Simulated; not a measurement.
Zone-centre phonons of Sn3O at 5 GPa: input and output

All numbers below come from DFT PBE, scalar-relativistic, plane waves, PAW.

Launched with:
```bash
dft run input.yaml --threads 2 --pin off --max-ram 7168MiB --backend cpu --events-out ev --progress --plain --runs-dir out
```

Input (bare energies are in eV):
```yaml
crystal:
  lattice:
    - [2.8571199707, 1.6495589842, 5.9691070139]
    - [-2.8571199707, 1.6495589842, 5.9691070139]
    - [0.0, -3.2991179684, 5.9691070139]
  atoms:
    - { symbol: Sn, position: [0.0725841262, 0.4274158738, 0.75] }
    - { symbol: Sn, position: [0.75, 0.0725841262, 0.4274158738] }
    - { symbol: Sn, position: [0.4274158738, 0.75, 0.0725841262] }
    - { symbol: Sn, position: [0.9274158738, 0.5725841262, 0.25] }
    - { symbol: Sn, position: [0.25, 0.9274158738, 0.5725841262] }
    - { symbol: Sn, position: [0.5725841262, 0.25, 0.9274158738] }
    - { symbol: O, position: [0.5, 0.5, 0.5] }
    - { symbol: O, position: [0.0, 0.0, 0.0] }
basis:
  ecutwfc: 420
kpoints:
  mp_grid: { grid: [6, 6, 6] }
hamiltonian:
  xc: pbe
scf:
  occupations: { method: fermi_dirac, width: 0.15 }
output:
  eigenvalues: true
phonons:
  method: dfpt
  eigenvectors: true
```

The end of the output:
```
--- Phonons (Γ-DFPT): 5 representative perturbations + reference, on 112 of 216 k-points (Σ response iterations 19) ---
  k mesh reduced under 1 symmetry operation, with k and −k counted as one. Each operation leaves every solved perturbation unchanged. A smaller set is not used because it would not reduce the number of displacements ...
  ASR residual: 2.156e-4 → 0.000e0 eV/Å²; symmetrization residual: 8.076e-6 eV/Å²
  ASR residual per site (eV/Å²): 4.67e-5 4.53e-5 4.53e-5 4.67e-5 4.53e-5 4.53e-5 2.16e-4 2.16e-4
  Γ frequencies (cm⁻¹): -166.66 -166.66 -125.54 0.00 0.00 0.00 24.83 24.83 40.28 40.28 43.40 43.40 81.99 81.99 85.42 87.65 90.80 90.80 109.46 120.54 148.87 148.87 154.90 169.47
  non-analytic LO–TO correction: not included (Born effective charges unavailable; polar crystals: no LO–TO splitting at Γ)
```

The run took 6.7 min on 2 threads of Intel(R) Xeon(R) Platinum 8488C (Sapphire Rapids) (shared host), peak memory 3.6 GiB.

Its imaginary modes show that this cell, built by swapping an element in a database structure, isn't a minimum of the energy. In a metal, frequencies and elastic constants depend on the k mesh and the smearing, soft modes and shear constants most. Spin–orbit coupling is left out, which matters for heavy elements. A semilocal functional can close a gap that the real compound has.

Negative frequencies stand for imaginary ones: the cell is unstable against these modes.